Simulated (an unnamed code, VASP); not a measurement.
Ta2S: VASP beside the unnamed code

```
Ta S
1.0
     3.03738    0.00000    0.00000
     0.00000    3.03738    0.00000
     0.00000    0.00000    6.45132
Ta S
2 1
Direct
  0.50000 0.50000 0.25820
  0.50000 0.50000 0.74180
  0.50000 0.50000 0.50000
```

Alike in both runs: task single point; functional PBE; k mesh 6 × 6 × 4; occupations gaussian, width 0.1 eV; collinear spin.

|  | VASP | unnamed code |
| --- | --- | --- |
| version | VASP 6.6.1 | unnamed code |
| potentials or method | VASP PAW PBE potentials, release 64 (Ta_pv, S) | scalar-relativistic, plane waves, PAW |
| plane-wave cutoff (eV) | 520 | 420 |
| valence electrons in the cell | 28 | 32 |

```csv
,VASP,unnamed code,unnamed code less VASP
gap on the k mesh at the Fermi level (eV),none,none,-
rms of the force components (eV/Å),28.261,28.076,-0.1856
net moment per atom (μB),0.00,0.00,0.000
```

Atom by atom the forces differ by 0.186 eV/Å (rms over components). A gap of «none» marks a metal or a gap that the smearing closes. The two sets of potentials don't hold the same shells in valence. The unnamed code warned: «seeded_moment_not_kept».

Caveats: forces of over 1 eV/Å show positions far from the minimum, so gaps and moduli don't describe the material at rest. Spin-orbit coupling is left out, which matters for the levels of Ta.

How long it took:

- unnamed code: 8.7 s of wall time on 1 thread of an Arm Neoverse V2, started by `dft run input.yaml --threads 1 --pin off --max-ram 2048MiB --backend cpu --events-out ev --progress --plain --runs-dir out`.

Each run was timed once on a host shared with other jobs, which can slow it. A time includes anything else that the run computed. The unnamed code was a development build.
